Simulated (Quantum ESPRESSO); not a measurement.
# Au(111) under a row of overlayers, part 2 of 3

Which overlayers raise and which lower the work function of Au(111), and does electronegativity predict it?

Quantum ESPRESSO 7.5; plane-wave DFT, PBE, GBRV ultrasoft pseudopotentials.

So far. Step 9 (SCF with pw.x, Li overlayer): Inside the slab this potential holds the local part of the pseudopotentials, which can be repulsive at the nuclei; only its value in the vacuum has a meaning of its own. Step 10 (Projected density of states, Li overlayer): The atomic orbitals miss 0.1 % of the occupied states; for empty states the projections can miss much more.

### 11. Relaxation with pw.x, Na overlayer

System of this step: Au(111), 5 layers, one monolayer of Na on fcc sites. The cell holds 6 atoms: 5 Au and 1 Na. Cell: a = 2.885 Å, b = 2.885 Å, c = 28.422 Å, α = 90.0°, β = 90.0°, γ = 60.0°. It derives from Au. Vacuum lies along c.

Na.relax.in

```
&control
  prefix = 'Na.relax'
  outdir = './out'
  pseudo_dir = './pseudo'
  nstep = 40
  forc_conv_thr = 0.001
  calculation = 'relax'
/
&system
  ibrav = 0
  nat = 6
  ntyp = 2
  ecutwfc = 40
  ecutrho = 200
  occupations = 'smearing'
  smearing = 'mv'
  degauss = 0.02
/
&electrons
  conv_thr = 1e-07
  mixing_beta = 0.4
  electron_maxstep = 120
  mixing_mode = 'local-TF'
/
&ions
/
ATOMIC_SPECIES
  Au  196.9666  au_pbe_v1.uspp.F.UPF
  Na  22.9898  na_pbe_v1.5.uspp.F.UPF
CELL_PARAMETERS angstrom
  2.88499566724111 0.00000000000000 0.00000000000000
  1.44249783362056 2.49847953763884 0.00000000000000
  0.00000000000000 0.00000000000000 28.42235639317470
ATOMIC_POSITIONS crystal
  Au  0.666666666700 0.666666666700 0.292023641009 0 0 0
  Au  0.000000000000 0.000000000000 0.374901677781 0 0 0
  Au  0.333333333300 0.333333333300 0.457779714553 0 0 0
  Au  0.666666666700 0.666666666700 0.540657751325
  Au  0.000000000000 0.000000000000 0.623535788096
  Na  0.333333333333 0.333333333333 0.712167666397
K_POINTS automatic
  12 12 1 0 0 0
```

On the command line:

```sh
OMP_NUM_THREADS=1 mpirun -n 4 pw.x -nk 4 -in Na.relax.in > Na.relax.out
```

Elapsed: 9.4 min, on 4 MPI ranks of Arm Neoverse V1, shared host; peak memory 0.86 GiB.

Step by step:

```
step  energy less that of the first step (eV)  largest force (eV/Å)
   1                                   0.0000                0.4838
   2                                  -0.0054                0.3967
   3                                  -0.0099                0.3229
   4                                  -0.0147                0.2203
   5                                  -0.0190                0.1544
   6                                  -0.0217                0.2297
   7                                  -0.0246                0.2561
   8                                  -0.0284                0.2444
   9                                  -0.0349                0.2110
  10                                  -0.0424                0.1848
  11                                  -0.0457                0.1428
  12                                  -0.0474                0.1134
  13                                  -0.0481                0.1230
  14                                  -0.0490                0.1122
  15                                  -0.0499                0.0877
  16                                  -0.0507                0.0380
  17                                  -0.0509                0.0164
```

The atoms that moved most (Å):

```
atom     dx     dy     dz  length
 Na6  0.000  0.000  0.257   0.257
 Au5  0.000  0.000  0.238   0.238
 Au4  0.000  0.000  0.080   0.080
```

The relaxation lowers the energy by 8 meV an atom. On the free atoms the largest force ends at 0.016 eV/Å.

Read from the output:

```
free energy  : -9119.0407 eV
Fermi energy : 4.951 eV
```

### 12. SCF with pw.x, Na overlayer

Na.esm.in

```
&control
  prefix = 'Na.esm'
  outdir = './out'
  pseudo_dir = './pseudo'
  calculation = 'scf'
  tprnfor = .true.
/
&system
  ibrav = 0
  nat = 6
  ntyp = 2
  ecutwfc = 40
  ecutrho = 200
  occupations = 'smearing'
  smearing = 'mv'
  degauss = 0.02
  assume_isolated = 'esm'
  esm_bc = 'bc1'
/
&electrons
  conv_thr = 1e-07
  mixing_beta = 0.4
  electron_maxstep = 120
  mixing_mode = 'local-TF'
/
ATOMIC_SPECIES
  Au  196.9666  au_pbe_v1.uspp.F.UPF
  Na  22.9898  na_pbe_v1.5.uspp.F.UPF
CELL_PARAMETERS angstrom
  2.88499566724111 0.00000000000000 0.00000000000000
  1.44249783362056 2.49847953763884 0.00000000000000
  0.00000000000000 0.00000000000000 28.42235639317470
ATOMIC_POSITIONS crystal
  Au  0.666666666700 0.666666666700 -0.214585138600
  Au  0.000000000000 0.000000000000 -0.131707101800
  Au  0.333333333300 0.333333333300 -0.048829065000
  Au  0.666666666700 0.666666666700 0.036855139700
  Au  0.000000000000 0.000000000000 0.125310243800
  Na  0.333333333300 0.333333333300 0.214585138600
K_POINTS automatic
  12 12 1 0 0 0
```

On the command line:

```sh
OMP_NUM_THREADS=1 mpirun -n 4 pw.x -nk 4 -in Na.esm.in > Na.esm.out
```

Wall time 2.1 min (4 MPI ranks); peak memory 0.86 GiB; 8.3 min of CPU time.

This step gave:

```
free energy                                                    : -9119.0371 eV
Fermi energy                                                   : -4.325 eV
vacuum line at the lower end of the cell, over the Fermi level : 5.069 eV
vacuum line at the upper end of the cell, over the Fermi level : 3.582 eV
```

The potential energy, planar mean oscillates, so the rows of the table below give means over windows of 2.46 Å about each position, cut where the curve ends. Its maxima inside the range that stand out by 2 % of the span (Å: eV): -4.9: 0.342, -2.6: 0.294, -0.1: 0.820, 2.3: 1.22, 4.9: 1.12, 6.1: 39.1. Its minima: -5.6: -2.79, -4.2: -3.08, -1.9: -2.98, 0.6: -2.91, 3.2: -2.96, 5.3: -0.522, 6.9: -1.57.

Electrostatic potential energy of an electron; zero at the Fermi level. Potential energy, planar mean against z; means over each step:

```
 z (Å)  potential energy, planar mean (eV)
-12.92                                5.07
-10.46                                5.07
 -8.00                                3.74
 -5.54                               -1.74
 -3.08                               -1.94
 -0.62                               -1.65
  1.84                               -1.44
  4.30                              -0.997
  6.76                                12.8
  9.22                                3.39
 11.68                                3.58
 14.14                                3.58
```

The covered face stands at 3.58 eV against 5.33 eV when clean.

Inside the slab this potential holds the local part of the pseudopotentials, which can be repulsive at the nuclei; only its value in the vacuum has a meaning of its own.

### 13. Projections on atomic orbitals, Na overlayer

Na.pdos.in

```
&projwfc
  prefix = 'Na.esm'
  outdir = './out'
  filpdos = 'Na.pdos'
  Emin = -12.325
  Emax = -0.325
  DeltaE = 0.1
  ngauss = 0
  degauss = 0.01
/
```

On the command line:

```sh
OMP_NUM_THREADS=1 mpirun -n 4 projwfc.x -in Na.pdos.in > Na.pdos.out
```

It took 1.5 s on 4 MPI ranks; peak memory 0.13 GiB.

Numbers from this step:

```
spilling of the projection : 9.00e-4
```

Projected DOS an atom over height of the atomic layer and energy from the Fermi level. Columns are the atomic layers from the bottom up.

Ten even steps from '0' (0.00 states/eV) to '9' (3.30 states/eV), each cell a mean:
```
111111
000000
100011
111110
000000
100010
111110
333210
887630
755760
845770
646580
855670
889790
566680
455570
343540
465540
255430
122100
011000
000000
```
Columns: height of the atomic layer (Å) from -6.10 to 6.10; rows upwards: energy from the Fermi level (eV) from -8.00 to 1.40.

The atomic orbitals miss 0.1 % of the occupied states; for empty states the projections can miss much more.

### 14. Relaxation with pw.x, Mg overlayer

System of this step: Au(111), 5 layers, one monolayer of Mg on fcc sites. The cell holds 6 atoms: 5 Au and 1 Mg. Its edges and angles: a = 2.885 Å, b = 2.885 Å, c = 28.422 Å, α = 90.0°, β = 90.0°, γ = 60.0°. It derives from Au. Vacuum lies along c.

Mg.relax.in

```
&control
  prefix = 'Mg.relax'
  outdir = './out'
  pseudo_dir = './pseudo'
  nstep = 40
  forc_conv_thr = 0.001
  calculation = 'relax'
/
&system
  ibrav = 0
  nat = 6
  ntyp = 2
  ecutwfc = 40
  ecutrho = 200
  occupations = 'smearing'
  smearing = 'mv'
  degauss = 0.02
/
&electrons
  conv_thr = 1e-07
  mixing_beta = 0.4
  electron_maxstep = 120
  mixing_mode = 'local-TF'
/
&ions
/
ATOMIC_SPECIES
  Au  196.9666  au_pbe_v1.uspp.F.UPF
  Mg  24.3050  mg_pbe_v1.4.uspp.F.UPF
CELL_PARAMETERS angstrom
  2.88499566724111 0.00000000000000 0.00000000000000
  1.44249783362056 2.49847953763884 0.00000000000000
  0.00000000000000 0.00000000000000 28.42235639317470
ATOMIC_POSITIONS crystal
  Au  0.666666666700 0.666666666700 0.292023641009 0 0 0
  Au  0.000000000000 0.000000000000 0.374901677781 0 0 0
  Au  0.333333333300 0.333333333300 0.457779714553 0 0 0
  Au  0.666666666700 0.666666666700 0.540657751325
  Au  0.000000000000 0.000000000000 0.623535788096
  Mg  0.333333333333 0.333333333333 0.701406021307
K_POINTS automatic
  12 12 1 0 0 0
```

On the command line:

```sh
OMP_NUM_THREADS=1 mpirun -n 4 pw.x -nk 4 -in Mg.relax.in > Mg.relax.out
```

It took 12 min on 4 MPI ranks; peak memory 0.84 GiB.

Step by step:

```
step  energy less that of the first step (eV)  largest force (eV/Å)
   1                                   0.0000                0.5429
   2                                  -0.0077                0.5081
   3                                  -0.0152                0.4743
   4                                  -0.0247                0.4232
   5                                  -0.0365                0.3517
   6                                  -0.0499                0.2563
   7                                  -0.0632                0.3276
   8                                  -0.0731                0.4357
   9                                  -0.0802                0.4430
  10                                  -0.0896                0.3927
  11                                  -0.1045                0.2340
  12                                  -0.1146                0.2082
  13                                  -0.1212                0.1711
  14                                  -0.1233                0.1221
  15                                  -0.1240                0.0952
  16                                  -0.1248                0.0455
  17                                  -0.1251                0.0087
```

The atoms that moved most (Å):

```
atom     dx     dy     dz  length
 Mg6  0.000  0.000  0.467   0.467
 Au5  0.000  0.000  0.313   0.313
 Au4  0.000  0.000  0.118   0.118
```

The relaxation lowers the energy by 21 meV an atom. On the free atoms the largest force ends at 0.009 eV/Å.

Numbers from this step:

```
free energy  : -9527.1666 eV
Fermi energy : 4.872 eV
```

### 15. SCF with pw.x, Mg overlayer, with startingpot = atomic

Mg.esm.try.in

```
&control
  prefix = 'Mg.esm'
  outdir = './out'
  pseudo_dir = './pseudo'
  calculation = 'scf'
  tprnfor = .true.
/
&system
  ibrav = 0
  nat = 6
  ntyp = 2
  ecutwfc = 40
  ecutrho = 200
  occupations = 'smearing'
  smearing = 'mv'
  degauss = 0.02
  assume_isolated = 'esm'
  esm_bc = 'bc1'
/
&electrons
  conv_thr = 1e-07
  mixing_beta = 0.4
  electron_maxstep = 120
  mixing_mode = 'local-TF'
/
ATOMIC_SPECIES
  Au  196.9666  au_pbe_v1.uspp.F.UPF
  Mg  24.3050  mg_pbe_v1.4.uspp.F.UPF
CELL_PARAMETERS angstrom
  2.88499566724111 0.00000000000000 0.00000000000000
  1.44249783362056 2.49847953763884 0.00000000000000
  0.00000000000000 0.00000000000000 28.42235639317470
ATOMIC_POSITIONS crystal
  Au  0.666666666700 0.666666666700 -0.212909940150
  Au  0.000000000000 0.000000000000 -0.130031903350
  Au  0.333333333300 0.333333333300 -0.047153866550
  Au  0.666666666700 0.666666666700 0.039859592450
  Au  0.000000000000 0.000000000000 0.129621996850
  Mg  0.333333333300 0.333333333300 0.212909940150
K_POINTS automatic
  12 12 1 0 0 0
```

On the command line:

```sh
OMP_NUM_THREADS=1 mpirun -n 4 pw.x -nk 4 -in Mg.esm.try.in > Mg.esm.try.out
```

It took 13 min on 4 MPI ranks; peak memory 0.79 GiB.

This try failed: “exit 1”.

The message is a late symptom: the SCF loop had diverged, with an estimated accuracy of 2.22e+03 Ry in its last cycle.

### 16. SCF with pw.x, Mg overlayer

Mg.esm.pre.in is the input of step 15 with these lines changed:

```diff
@@ -1,3 +1,3 @@
 &control
-  prefix = 'Mg.esm'
+  prefix = 'Mg.esm.pre'
   outdir = './out'
@@ -16,7 +16,5 @@
   degauss = 0.02
-  assume_isolated = 'esm'
-  esm_bc = 'bc1'
 /
 &electrons
-  conv_thr = 1e-07
+  conv_thr = 1e-05
   mixing_beta = 0.4
```

On the command line:

```sh
OMP_NUM_THREADS=1 mpirun -n 4 pw.x -nk 4 -in Mg.esm.pre.in > Mg.esm.pre.out
```

The job ended after 81 s (4 MPI ranks; peak memory 0.66 GiB; 5.4 min of CPU time).

This step gave:

```
Fermi energy : 4.874 eV
```

### 17. Self-consistent run, Mg overlayer

Mg.esm.in is the input of step 16 with these lines changed:

```diff
@@ -1,3 +1,3 @@
 &control
-  prefix = 'Mg.esm.pre'
+  prefix = 'Mg.esm'
   outdir = './out'
@@ -16,5 +16,7 @@
   degauss = 0.02
+  assume_isolated = 'esm'
+  esm_bc = 'bc1'
 /
 &electrons
-  conv_thr = 1e-05
+  conv_thr = 1e-07
   mixing_beta = 0.4
@@ -22,2 +24,3 @@
   mixing_mode = 'local-TF'
+  startingpot = 'file'
 /
```

On the command line:

```sh
cp -r out/Mg.esm.pre.save out/Mg.esm.save
OMP_NUM_THREADS=1 mpirun -n 4 pw.x -nk 4 -in Mg.esm.in > Mg.esm.out
```

It took 99 s on 4 MPI ranks; peak memory 0.63 GiB; 6.6 min of CPU time.

This step gave:

- free energy: -9527.1648 eV
- Fermi energy: -4.638 eV
- vacuum line at the lower end of the cell, over the Fermi level: 5.179 eV
- vacuum line at the upper end of the cell, over the Fermi level: 4.096 eV

The potential energy, planar mean oscillates, so the rows of the table below give means over windows of 2.45 Å about each position, cut where the curve ends. Its maxima inside the range that stand out by 2 % of the span (Å: eV): -6.1: -1.84, -4.9: 0.408, -3.7: -2.21, -2.6: 0.309, -1.3: -2.09, -0.1: 1.15, 1.2: -2.11, 2.5: 1.38, 3.7: -2.32, 4.9: 0.0246. Its minima: -6.4: -2.53, -5.6: -2.70, -4.1: -3.03, -3.3: -3.01, -1.8: -2.91, -0.9: -2.88, 0.7: -2.89, 1.5: -2.86, 3.3: -3.10, 4.1: -3.11, 6.1: -14.1.

Electrostatic potential energy of an electron; zero at the Fermi level. Table of potential energy, planar mean by z; means over each step:

z (Å), potential energy, planar mean (eV) and a bar from the least value:
```
   -12.93        5.2 ##############################
   -10.48        5.2 ##############################
    -8.03        4.1 ###########################
    -5.58       -1.6 #########
    -3.13       -1.9 ########
    -0.68       -1.5 #########
     1.77       -1.3 ##########
     4.22       -2.1 ########
     6.67       -4.6 
     9.12        4.0 ##########################
    11.57        4.1 ###########################
    14.02        4.1 ###########################
```

The covered face stands at 4.10 eV against 5.33 eV when clean.

Inside the slab this potential holds the local part of the pseudopotentials, which can be repulsive at the nuclei; only its value in the vacuum has a meaning of its own.

### 18. Projected density of states, Mg overlayer

Mg.pdos.in

```
&projwfc
  prefix = 'Mg.esm'
  outdir = './out'
  filpdos = 'Mg.pdos'
  Emin = -12.637
  Emax = -0.638
  DeltaE = 0.1
  ngauss = 0
  degauss = 0.01
/
```

On the command line:

```sh
OMP_NUM_THREADS=1 mpirun -n 4 projwfc.x -in Mg.pdos.in > Mg.pdos.out
```

Elapsed: 1.6 s, on 4 MPI ranks; peak memory 0.13 GiB; 6.4 s of CPU time.

Numbers from this step:

```
spilling of the projection : 0.004
```

Projected DOS an atom over height of the atomic layer and energy from the Fermi level. Columns are the atomic layers from the bottom up.

Ten even steps from '_' (0.02 states/eV) to '@' (2.97 states/eV), each cell a mean:
```
......______
..______..__
....__....__
__........__
..______..__
________::__
........____
==++==--::__
@@%%%%**--__
%%++++%%==__
@@++**%%##__
##++****@@__
@@****##@@__
%%@@@@%%%%__
++**####@@__
==++****%%__
--++==++@@__
==##**++++__
::++==--==__
..::::....__
________..__
____________
```
Columns: height of the atomic layer (Å) from -6.05 to 6.05; rows upwards: energy from the Fermi level (eV) from -8.00 to 1.40.

The atomic orbitals miss 0.4 % of the occupied states; for empty states the projections can miss much more.

### 19. Relaxation with pw.x, Al overlayer

System of this step: Au(111), 5 layers, one monolayer of Al on fcc sites. The cell holds 6 atoms: 5 Au and 1 Al. Cell: a = 2.885 Å, b = 2.885 Å, c = 28.422 Å, α = 90.0°, β = 90.0°, γ = 60.0°. It derives from Au. Vacuum lies along c.

Al.relax.in

```
&control
  prefix = 'Al.relax'
  outdir = './out'
  pseudo_dir = './pseudo'
  nstep = 40
  forc_conv_thr = 0.001
  calculation = 'relax'
/
&system
  ibrav = 0
  nat = 6
  ntyp = 2
  ecutwfc = 40
  ecutrho = 200
  occupations = 'smearing'
  smearing = 'mv'
  degauss = 0.02
/
&electrons
  conv_thr = 1e-07
  mixing_beta = 0.4
  electron_maxstep = 120
  mixing_mode = 'local-TF'
/
&ions
/
ATOMIC_SPECIES
  Au  196.9666  au_pbe_v1.uspp.F.UPF
  Al  26.9815  al_pbe_v1.uspp.F.UPF
CELL_PARAMETERS angstrom
  2.88499566724111 0.00000000000000 0.00000000000000
  1.44249783362056 2.49847953763884 0.00000000000000
  0.00000000000000 0.00000000000000 28.42235639317470
ATOMIC_POSITIONS crystal
  Au  0.666666666700 0.666666666700 0.292023641009 0 0 0
  Au  0.000000000000 0.000000000000 0.374901677781 0 0 0
  Au  0.333333333300 0.333333333300 0.457779714553 0 0 0
  Au  0.666666666700 0.666666666700 0.540657751325
  Au  0.000000000000 0.000000000000 0.623535788096
  Al  0.333333333333 0.333333333333 0.692395888641
K_POINTS automatic
  12 12 1 0 0 0
```

On the command line:

```sh
OMP_NUM_THREADS=1 mpirun -n 4 pw.x -nk 4 -in Al.relax.in > Al.relax.out
```

Elapsed: 9.1 min, on 4 MPI ranks; peak memory 0.81 GiB.

Step by step:

```
step  energy less that of the first step (eV)  largest force (eV/Å)
   1                                   0.0000                1.4134
   2                                  -0.0473                1.1304
   3                                  -0.0851                0.8731
   4                                  -0.1227                0.5642
   5                                  -0.1500                0.3655
   6                                  -0.1571                0.4116
   7                                  -0.1651                0.4067
   8                                  -0.1785                0.3536
   9                                  -0.1988                0.4295
  10                                  -0.2187                0.3903
  11                                  -0.2286                0.2942
  12                                  -0.2324                0.1965
  13                                  -0.2343                0.1205
  14                                  -0.2356                0.0685
  15                                  -0.2361                0.0271
  16                                  -0.2362                0.0048
```

The atoms that moved most (Å):

```
atom     dx     dy     dz  length
 Al6  0.000  0.000  0.524   0.524
 Au5  0.000  0.000  0.251   0.251
 Au4  0.000  0.000  0.091   0.091
```

The relaxed structure:

```xyz
6
Lattice="2.8850 0.0000 0.0000 1.4425 2.4985 0.0000 0.0000 0.0000 28.4224" Properties=species:S:1:pos:R:3
Au    2.8850    1.6657    8.3000
Au    0.0000    0.0000   10.6556
Au    1.4425    0.8328   13.0112
Au    2.8850    1.6657   15.4573
Au    0.0000    0.0000   17.9731
Al    1.4425    0.8328   20.2039
```

The relaxation lowers the energy by 39 meV an atom. On the free atoms the largest force ends at 0.005 eV/Å.

Numbers from this step:

```
free energy  : -7913.2437 eV
Fermi energy : 4.864 eV
```

[end of part 2 of 3]

[Logs are printed without paths, hosts, clocks, repeated set-up lines and the standing remarks that a program may print on its own settings, such as how far it seeks lower states.]

[Hosts, paths, dates, database ids (printed as entryN), source tags and the programs' standing remarks are cut or masked in the printed files.]

[Maps of the electrostatic potential energy from the unnamed code leave out the sawtooth potential of an applied field or a dipole correction, so their vacuum need not be flat; planar profiles and work functions include it.]
